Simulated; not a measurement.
# Relaxing lutetium (bcc)

All numbers below come from DFT, r2SCAN, plane waves (500 eV) with PAW, scalar-relativistic. (PAW data from PBE, frozen cores regenerated.)

k-point mesh 11×11×11, Fermi-Dirac smearing 0.1 eV, no spin polarisation. Cell and atoms relax.

Starting structure:

```yaml
crystal:
  lattice:
    - [-1.9464185914, 1.9464185914, 1.9464185914]
    - [1.9464185914, -1.9464185914, 1.9464185914]
    - [1.9464185914, 1.9464185914, -1.9464185914]
  atoms:
    - { symbol: Lu, position: [0.0, 0.0, 0.0] }
hamiltonian:
  xc: r2scan
  pseudopotentials:
    kind: paw
    paw:
      Lu: "pseudopotentials/Lu.paw"
basis:
  ecutwfc: 500
  fft_grid_basis: typed
kpoints:
  mp_grid: { grid: [11, 11, 11], shift: [0, 0, 0] }
magnetization:
  spin_polarized: false
scf:
  occupations: { method: fermi_dirac, width: 0.1 }
relax:
  max_steps: 60
  f_tol: 0.01
  cell: {}
```

Problem. The pressure at the start is 0.2 GPa. By how much does the volume change?

Solution. From 29.50 to 29.61 Å³ per atom, 0.4 %. The final cell has a = 3.898 Å.

Problem. How much energy does the relaxation gain?

Solution. 0.1 meV per atom.

Path of the relaxation (the plane waves are chosen anew near the end, which can shift the energy a little):

```csv
step,E − E(final) (meV/atom),V (Å³/atom),P (GPa),max force (eV/Å)
0,0.06,29.496,0.17,0.000
1,0.03,29.610,0.00,0.000
2,0.00,29.610,0.00,0.000
```

The r2SCAN relaxation behind this needed 20 s on one thread of Intel Xeon Platinum 8259CL (Skylake/Cascade Lake). The command was `dft run input.yaml --threads 1 --pin off --max-ram 3584MiB --backend cpu --events-out ev --progress --plain --runs-dir out`. The host was shared, and the program was a development build.
